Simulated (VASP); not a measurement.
# SiC in VASP: further runs, part 2 of 2

VASP 6.6.1.

## (3) Work function, LDA

INCAR reads:

```
SYSTEM = SiC
  PREC = Accurate
  ENCUT = 520
  EDIFF = 1E-6
  ISMEAR = 0
  SIGMA = 0.02
  LREAL = .False.
  LASPH = .True.
  NELM = 100
  ALGO = Normal
  ISIF = 2
  LWAVE = .False.
  LCHARG = .True.
  GGA = CA
  LELF = .True.
  LVHAR = .True.
  LVACPOTAV = .True.
```

KPOINTS reads:

```
Automatic mesh
0
Gamma
  8 6 1
  0 0 0
```

POSCAR reads:

```
SiC
1.0
    3.0829860000      0.0000000000      0.0000000000
    0.0000000000      4.3600000000      0.0000000000
    0.0000000000      0.0000000000     26.3319420000
Si C
9 9
Direct
    0.0000000000      0.0442490000      0.2737970000
    0.5000000000      0.4943440000      0.3211610000
    0.0000000000      0.9973750000      0.3826220000
    0.5000000000      0.4946030000      0.4409360000
    0.0000000000      0.9959240000      0.5000000000
    0.5000000000      0.4946030000      0.5590640000
    0.0000000000      0.9973750000      0.6173780000
    0.5000000000      0.4943440000      0.6788390000
    0.0000000000      0.0442490000      0.7262030000
    0.5000000000      0.2403830000      0.2643340000
    0.0000000000      0.7394570000      0.3227320000
    0.5000000000      0.2481690000      0.3819730000
    0.0000000000      0.7453230000      0.4411100000
    0.5000000000      0.2462720000      0.5000000000
    0.0000000000      0.7453230000      0.5588900000
    0.5000000000      0.2481690000      0.6180270000
    0.0000000000      0.7394570000      0.6772680000
    0.5000000000      0.2403830000      0.7356660000
```

Potentials or basis: VASP PAW LDA potentials, release 64 (Si, C).

On the command line:

```sh
$ cat potpaw_LDA.64/Si/POTCAR potpaw_LDA.64/C/POTCAR > POTCAR
$ mpirun -np 1 vasp_std > vasp.out
```

OUTCAR:

```text
SYSTEM = SiC
   PREC = Accurate
   ENCUT = 520
   EDIFF = 1E-6
   ISMEAR = 0
   LREAL = .False.
   LASPH = .True.
   NELM = 100
   ISIF = 2
   GGA = CA

 ion  position               nearest neighbor table
   1  0.000  0.044  0.274-  10 1.78  10 1.78  11 1.85   2 2.79   2 2.79   3 2.87   2 3.11   2 3.11

   2  0.500  0.494  0.321-  10 1.86  11 1.88  11 1.88  12 1.93   1 2.79   1 2.79   1 3.11   1 3.11
                             3 3.11   3 3.11   3 3.13   3 3.13
   3  0.000  0.997  0.383-  12 1.89  12 1.89  13 1.89  11 1.94   1 2.87   4 3.07   4 3.07   4 3.09
                             4 3.09   5 3.09   2 3.11   2 3.11   2 3.13   2 3.13
   4  0.500  0.495  0.441-  12 1.89  13 1.89  13 1.89  14 1.90   3 3.07   3 3.07   5 3.09   5 3.09
                             3 3.09   3 3.09   5 3.09   5 3.09   6 3.11
   5  0.000  0.996  0.500-  14 1.89  14 1.89  15 1.90  13 1.90   4 3.09   4 3.09   6 3.09   6 3.09
                             3 3.09   7 3.09   6 3.09   4 3.09   4 3.09   6 3.09
   6  0.500  0.495  0.559-  16 1.89  15 1.89  15 1.89  14 1.90   7 3.07   7 3.07   5 3.09   5 3.09
                             7 3.09   7 3.09   5 3.09   5 3.09   4 3.11
   7  0.000  0.997  0.617-  16 1.89  16 1.89  15 1.89  17 1.94   9 2.87   6 3.07   6 3.07   6 3.09
                             6 3.09   5 3.09   8 3.11   8 3.11   8 3.13   8 3.13
   8  0.500  0.494  0.679-  18 1.86  17 1.88  17 1.88  16 1.93   9 2.79   9 2.79   9 3.11   9 3.11
                             7 3.11   7 3.11   7 3.13   7 3.13
   9  0.000  0.044  0.726-  18 1.78  18 1.78  17 1.85   8 2.79   8 2.79   7 2.87   8 3.11   8 3.11

  10  0.500  0.240  0.264-   1 1.78   1 1.78   2 1.86
  11  0.000  0.739  0.323-   1 1.85   2 1.88   2 1.88   3 1.94
  12  0.500  0.248  0.382-   4 1.89   3 1.89   3 1.89   2 1.93
  13  0.000  0.745  0.441-   4 1.89   4 1.89   3 1.89   5 1.90
  14  0.500  0.246  0.500-   5 1.89   5 1.89   6 1.90   4 1.90
  15  0.000  0.745  0.559-   6 1.89   6 1.89   7 1.89   5 1.90
  16  0.500  0.248  0.618-   6 1.89   7 1.89   7 1.89   8 1.93
  17  0.000  0.739  0.677-   9 1.85   8 1.88   8 1.88   7 1.94
  18  0.500  0.240  0.736-   9 1.78   9 1.78   8 1.86

  LATTYP: Found a simple orthorhombic cell.
 ALAT       =     3.0829860000
 B/A-ratio  =     1.4142133633
 C/A-ratio  =     8.5410514352

  Lattice vectors:

 A1 = (   3.0829860000,   0.0000000000,   0.0000000000)
 A2 = (   0.0000000000,   4.3600000000,   0.0000000000)
[... 186 lines left out ...]
 non-spin polarized calculation
 Gauss-broadening in eV      SIGMA  =   0.02
  energy-cutoff  :      520.00
  volume of cell :      353.95
 maximum number of plane-waves:      9572
 NGX is ok and might be reduce to    24
   NGX = 11   NGY = 17   NGZ = 97

 number of electron      71.9999994 magnetization

 Free energy of the ion-electron system (eV)
  ---------------------------------------------------
  ext. energy  EPLUGINS =         0.00000000
  ---------------------------------------------------
  free energy    TOTEN  =      -144.21702858 eV

  energy without entropy =     -144.21702858  energy(sigma->0) =     -144.21702858

 E-fermi :   1.9190     XC(G=0):  -6.7560

 val. band max:        1.8096976805   @ k =   0.5000   0.5000   0.0000
 cond. band min:       2.0115436916   @ k =   0.5000   0.0000   0.0000
 fundamental gap:      0.2018460111
 Fermi energy:         1.9189567214

 k-point     1 :       0.0000    0.0000    0.0000
  band No.  band energies     occupation
      1     -13.9035      2.00000
      2     -13.5575      2.00000
      3     -12.9367      2.00000
      4     -11.9966      2.00000
      5     -10.8130      2.00000
      6      -9.7349      2.00000
[... 969 lines left out ...]
     45       7.3449      0.00000
     46       7.8232      0.00000

------------------------ aborting loop because EDIFF is reached ----------------------------------------

  FORCE on cell =-STRESS in cart. coord.  units (eV):
  Direction    XX          YY          ZZ          XY          YZ          ZX
  --------------------------------------------------------------------------------------
  -------------------------------------------------------------------------------------
  Total       -4.4817949     -4.6641270     -7.4658889      0.0000000      0.0000000      0.0000000
  in kB      -20.2871775    -21.1125171    -33.7949007      0.0000000      0.0000000      0.0000000
  external PRESSURE =     -25.0648651 kB  Pullay stress =       0.0000000 kB

 VOLUME and BASIS-vectors are now :
 -----------------------------------------------------------------------------
  energy-cutoff  :      520.00
  volume of cell :      353.95
      direct lattice vectors                 reciprocal lattice vectors
     3.082986000  0.000000000  0.000000000     0.324360863  0.000000000  0.000000000
     0.000000000  4.360000000  0.000000000     0.000000000  0.229357798  0.000000000
     0.000000000  0.000000000 26.331942000     0.000000000  0.000000000  0.037976690

 POSITION                                       TOTAL-FORCE (eV/Angst)
 -----------------------------------------------------------------------------------
      0.00000      0.19293      7.20961        -0.000000      0.080961      0.129691
      1.54149      2.15534      8.45679         0.000000      0.020790     -0.000331
      0.00000      4.34855     10.07518        -0.000000     -0.007089      0.016584
      1.54149      2.15647     11.61070        -0.000000      0.006509      0.002018
      0.00000      4.34223     13.16597        -0.000000      0.001973      0.000000
      1.54149      2.15647     14.72124        -0.000000      0.006509     -0.002018
[... 10 lines left out ...]
      0.00000      3.22403     17.83378         0.000000      0.046309     -0.032167
      1.54149      1.04807     19.37151        -0.000000     -0.136397     -0.442845
 -----------------------------------------------------------------------------------
    total drift:                                0.000000      0.000174      0.000001

  FREE ENERGIE OF THE ION-ELECTRON SYSTEM (eV)
  ---------------------------------------------------
  free  energy   TOTEN  =      -144.2170285806 eV

  energy  without entropy=     -144.2170285806  energy(sigma->0) =     -144.21702858
```

Run time: 3.3 min. Hardware: 1 thread of Intel Xeon 6975P-C (Granite Rapids), shared host; peak memory 0.44 GiB.

What came out:

```yaml
Free_energy: -144.2170 eV
Largest_force: 0.463 eV/Å
Band_gap_on_the_k_mesh: 0.20 eV, indirect (least direct gap 0.49 eV)
```

Forces on the atoms (eV/Å):
```
Si   0.000  0.081  0.130
Si   0.000  0.021  0.000
Si   0.000 -0.007  0.017
Si   0.000  0.007  0.002
Si   0.000  0.002  0.000
Si   0.000  0.007 -0.002
Si   0.000 -0.007 -0.017
Si   0.000  0.021  0.000
Si   0.000  0.081 -0.130
C    0.000 -0.136  0.443
C    0.000  0.046  0.032
C    0.000 -0.012 -0.008
C    0.000  0.001 -0.001
C    0.000 -0.002  0.000
C    0.000  0.001  0.001
C    0.000 -0.012  0.008
C    0.000  0.046 -0.032
C    0.000 -0.136 -0.443
```
